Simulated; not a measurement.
Cost of a DFT run on Ga2Se3

```yaml
crystal:
  lattice:
    - [3.33, -5.825, 0.0]
    - [3.33, 5.825, 0.0]
    - [-2.07131, 0.0, 6.1398187]
  atoms:
    - { symbol: Ga, position: [0.2177986775, 0.7226140406, 0.9951764973] }
    - { symbol: Ga, position: [0.7226140406, 0.2177986775, 0.4951764973] }
    - { symbol: Ga, position: [0.586067182, 0.4147982945, -0.0016749369] }
    - { symbol: Ga, position: [0.4147982945, 0.586067182, 0.4983250631] }
    - { symbol: Se, position: [0.6241682728, 0.0965784762, 0.1060058586] }
    - { symbol: Se, position: [0.0965784762, 0.6241682728, 0.6060058586] }
    - { symbol: Se, position: [0.2494955671, 0.4061688657, 0.1119619339] }
    - { symbol: Se, position: [0.4061688657, 0.2494955671, 0.6119619339] }
    - { symbol: Se, position: [0.9510549486, 0.7908556749, 0.1409306471] }
    - { symbol: Se, position: [0.7908556749, 0.9510549486, 0.6409306471] }
kpoints:
  mp_grid: { grid: [8, 8, 7] }
scf:
  occupations: { method: fermi_dirac, width: 0.02 }
hamiltonian:
  xc: pbe
  pseudopotentials: { kind: paw }
output:
  forces: true
  stress: true
  populations: true
  efg: { quadrupole_moments_barn: { Ga: 0.107 }, contact_densities: true }
relax:
  f_tol: 0.02
  max_steps: 60
```

```sh
dft run input.yaml --threads 4 --pin off --max-ram 8192MiB --backend cpu --events-out ev --progress --plain --runs-dir out
```

It runs on 4 threads of AMD EPYC 9R14 (Zen 4) (x86_64; 16 cores open to the job, memory cap 8.0 GiB, no GPU), a shared host with a load of 0.1 a core.

Question: How much time and memory should be set aside?

Answer: About 2 min of wall time (7.6 min of CPU time) and 2.5 GiB. The run holds 148 valence electrons in 89 bands, about 4649 plane waves a k-point and 129 irreducible k-points, and took 22 SCF iterations, over 4 ionic steps. Times on a shared host vary by tens of per cent.
